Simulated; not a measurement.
# Zr3Si: from a guess to a relaxed structure, part 2 of 2

Where does this trial cell of Zr3Si go when cell and atoms are let free?

DFT PBE, scalar-relativistic, plane waves, PAW. Earlier steps stand in the parts before.

### 5 Final relaxation

The end of the coarse run is made exact in the group found at a tolerance of 0.06 Å and reduced to its primitive cell.

input.yaml reads:

```yaml
crystal:
  lattice:
    - [-2.824887574, 2.824887574, 2.824887574]
    - [2.824887574, -2.824887574, 2.824887574]
    - [2.824887574, 2.824887574, -2.824887574]
  atoms:
    - { symbol: Zr, position: [0.0, 0.5, 0.5] }
    - { symbol: Zr, position: [0.5, 0.0, 0.5] }
    - { symbol: Zr, position: [0.5, 0.5, 0.0] }
    - { symbol: Si, position: [0.0, 0.0, 0.0] }
basis:
  ecutwfc: 420
kpoints:
  mp_grid: { grid: [12, 12, 12] }
hamiltonian:
  xc: pbe
scf:
  occupations: { method: gaussian, width: 0.1 }
output:
  forces: true
  stress: true
  eigenvalues: true
relax:
  adjacent_minimum: "off"
  f_tol: 0.01
  max_steps: 80
  cell: { stress_tol: 0.05 }
```

On the command line:

```
$ dft run input.yaml --threads 1 --pin off --max-ram 2560MiB --backend cpu --events-out ev --progress --plain --runs-dir out
```

The log of the run, shortened:

```text
Warning: RAYON_NUM_THREADS=1 ignored (pool sized by the plan → 1); use --threads N
[...]
Pseudopotentials: kind: paw
Pseudopotential: Zr, paw, valence charge 12, recommended cutoff 420 eV (normal), Zr.paw
Pseudopotential: Si, paw, valence charge 4, recommended cutoff 420 eV (normal), Si.paw
Functional definition: PBE
[...]
Crystal: 4 atoms, lattice volume = 90.170 Å³
Basis set: ecut = 420 eV, 1745 PW (Γ), exchange–correlation on 72×72×72 points (8 copies of the dense FFT grid, shifted against one another)
Bands: 24, of which v1, the nominal top of the filled ones, is band 20 counted from 1 (19 counted from 0)
Symmetry: 48 space group operations
Space group: Im-3m (ITA 229), of the structure as read, at distance tolerance 4.5e-5 Å
k-points: 72 of 1728
[...]
SCF iter   1: F=—  HF=-13185.531488 eV  |F-HF|=—  |Δ(HF+E_count)|=         —  Δρ=4.29e-3  dr2=2.37e-2  ethr=1.77e-3  ⟨swp⟩=4.9  Hψ=7491  notcnv=0
[...]
--- Stress (GPa, compression-positive) ---
       -0.000491       0.000000       0.000000
        0.000000      -0.000491       0.000000
        0.000000       0.000000      -0.000491
  P = ⅓ Tr σ = -0.0005 GPa (-0.005 kbar)
--- Band table (eV; the first three rows and the last of 72) ---
[... band rows left out ...]
[...]
--- Relaxed structure (3 steps of the walk, 2 accepted, 1 SCFs on fresh bases) ---
  F+E_penalty+E_count = -13185.52754545 eV   max|allowed force component| = 1.428e-29 eV/Å   (the final SCF, on the basis selected at the relaxed cell)
  cell:  # Å, volume = 90.0214 Å³
    - [-2.8233321360266954, 2.8233321360266954, 2.8233321360266954]
    - [2.8233321360266954, -2.8233321360266954, 2.8233321360266954]
    - [2.8233321360266954, 2.8233321360266954, -2.8233321360266954]
  atoms:
    - { symbol: Zr, position: [7.609735096628224e-36, 0.5, 0.5] }
    - { symbol: Zr, position: [0.5, 1.1638418383125084e-35, 0.5] }
    - { symbol: Zr, position: [0.5, 0.5, -4.476314762788621e-37] }
    - { symbol: Si, position: [2.861154743894527e-48, -2.0641187795239087e-46, -2.325255918847615e-46] }
```

Run time: 68 s. Hardware: 1 thread of Intel Xeon at 2.50GHz (Skylake/Cascade Lake), shared host; peak memory 0.47 GiB.

Relaxation path:

```csv
step,E - E(step 1) (eV/cell),largest force component (eV/Å),pressure (GPa),volume (Å³)
1,0.0000,0.0000,-0.13,90.17
2,0.0000,0.0000,0.17,89.83
3,-0.0001,0.0000,0.00,90.02
4,-0.0001,0.0000,0.00,90.02
```

Step 1 is the start. Step 4 repeats the geometry before it on a plane-wave basis chosen anew for that cell, so its energy need not be comparable with the rows above. Step 2 was tried and not accepted.

Lengths and angles in the start's conventional setting:

|  | before | after | change |
| --- | --- | --- | --- |
| a (Å) | 5.650 | 5.647 | -0.1 % |
| b (Å) | 5.650 | 5.647 | -0.1 % |
| c (Å) | 5.650 | 5.647 | -0.1 % |
| volume (Å³/atom) | 22.54 | 22.51 | -0.2 % |
| shortest distance (Å) | 2.825 | 2.823 | -0.1 % |
| space group (0.01 Å) | Im-3m | Im-3m | same |

Forces and stress were held to the start's 48 operations: a distortion of lower symmetry was not tested.

### 6 Variant: ecutwfc 500 eV, mp_grid.grid [6, 6, 6], pseudopotentials.kind paw, pseudopotentials.source jth

Changes to input.yaml since step 5:

```diff
@@ -11,7 +11,8 @@
 basis:
-  ecutwfc: 420
+  ecutwfc: "500 eV"
 kpoints:
-  mp_grid: { grid: [12, 12, 12] }
+  mp_grid: { grid: [6, 6, 6] }
 hamiltonian:
   xc: pbe
+  pseudopotentials: { kind: paw, source: jth }
 scf:
@@ -20,4 +21,4 @@
   forces: true
+  eigenvalues: true
   stress: true
-  eigenvalues: true
 relax:
```

On the command line:

```
$ dft run input.yaml --threads 1 --pin off --max-ram 2560MiB --backend cpu --events-out ev --progress --plain --runs-dir out
```

The log of the run, shortened:

```text
Warning: basis.ecutwfc = 500 eV is below the records' recommended 990 eV, and the density's cutoff is lower with it unless basis.ecutrho_ratio is high enough to keep the records' density cutoff: compare with a run at a higher cutoff
Warning: <dir> the checks of this Zr dataset prove no rule for summing its radial tables, as where they were carried onto another mesh than they were made on, and Gregory's rule is taken, under which a leading mesh point left out moves its sums only by what lay on the interval it spanned. [...]
Warning: <dir> the checks of this Si dataset prove no rule for summing its radial tables, as where they were carried onto another mesh than they were made on, and Gregory's rule is taken, under which a leading mesh point left out moves its sums only by what lay on the interval it spanned. [...]
Warning: RAYON_NUM_THREADS=1 ignored (pool sized by the plan → 1); use --threads N
[...]
[... 1 set-up line as earlier in the session ...]
Pseudopotential: Zr, paw, valence charge 12, recommended cutoff 990 eV (normal), Zr.paw
Pseudopotential: Si, paw, valence charge 4, recommended cutoff 390 eV (normal), Si.paw
[... 1 set-up line as earlier in the session ...]
[...]
Crystal: 4 atoms, lattice volume = 90.170 Å³
[...]
SCF converged after 4 iterations
Free energy (F): -13173.285221 eV
[...]
E sigma→0 (E₀):  -13173.270801 eV
Entropy (-TS):   -0.028840 eV (-7.210 meV/atom)
Fermi energy:    11.996152 eV
[...]
--- Forces (eV/Å), atoms counted from 1 ---
  atom   1  Zr     0.00000000    -0.00000000     0.00000000
  atom   2  Zr     0.00000000     0.00000000     0.00000000
  atom   3  Zr     0.00000000     0.00000000    -0.00000000
  atom   4  Si     0.00000000    -0.00000000     0.00000000
[...]
--- Stress (GPa, compression-positive) ---
       -0.001039       0.000000      -0.000000
        0.000000      -0.001039      -0.000000
       -0.000000       0.000000      -0.001039
  P = ⅓ Tr σ = -0.0010 GPa (-0.010 kbar)
--- Band table (eV; the first three rows and the last of 16) ---
[... band rows left out ...]
[...]
--- Relaxed structure (3 steps of the walk, 2 accepted, 1 SCFs on fresh bases) ---
  F+E_penalty+E_count = -13173.28522110 eV   max|allowed force component| = 1.264e-29 eV/Å   (the final SCF, on the basis selected at the relaxed cell)
  cell:  # Å, volume = 90.3326 Å³
    - [-2.8265818833521976, 2.8265818833521976, 2.8265818833521976]
    - [2.8265818833521976, -2.8265818833521976, 2.8265818833521976]
    - [2.8265818833521976, 2.8265818833521976, -2.8265818833521976]
  atoms:
    - { symbol: Zr, position: [4.247609887281511e-36, 0.5, 0.5] }
    - { symbol: Zr, position: [0.5, 1.7884673207777008e-36, 0.5] }
    - { symbol: Zr, position: [0.5, 0.5, -1.1177920756299986e-36] }
    - { symbol: Si, position: [-2.325255918847615e-47, -6.2652728924505164e-46, -8.02213292002427e-46] }
```

It took 22 s on 1 thread of Intel Xeon at 2.50GHz (Skylake/Cascade Lake), shared host; peak memory 0.41 GiB.

| run | ending | energy change | pressure (GPa) | gap (eV) | force (eV/Å) | cycles | time |
| --- | --- | --- | --- | --- | --- | --- | --- |
| step 5 | converged | - | 0.0 | 0.00 | 0.00 | - | 68 s |
| variant | converged | not comparable | 0.0 | 0.00 | 0.00 | - | 22 s |

After a change of potentials the difference of the totals has no physical meaning; the final volume goes from 90.02 to 90.33 Å³. The cutoff and k-point mesh changed too. The cutoff is under what these potentials recommend, as the log warns, so basis error is mixed in. Cost: 22 s against 68 s.

### 7 Outcome

The summary covers parts 1 to 2. Changes of volume or cell count from the first structure of part 1.

```
                              quantity                                                                      value
symmetry at the end (tolerance 0.05 Å)                                                space group Im-3m (No. 229)
                     conventional cell  a = 5.647 Å, b = 5.647 Å, c = 5.647 Å, α = 90.00°, β = 90.00°, γ = 90.00°
                                volume                                                              22.51 Å³/atom
              energy over the elements                                                              +0.45 eV/atom
                       gap on the mesh                                                               none (metal)
```

In words: The space group Im-3m (No. 229) is kept, and the volume per atom grows by 34.7 % from the first guess. The formation energy is positive, so the separate elements lie lower. No finished test with a distortion of lower symmetry is shown, so the end may be a saddle point. Other magnetic orders were not searched.
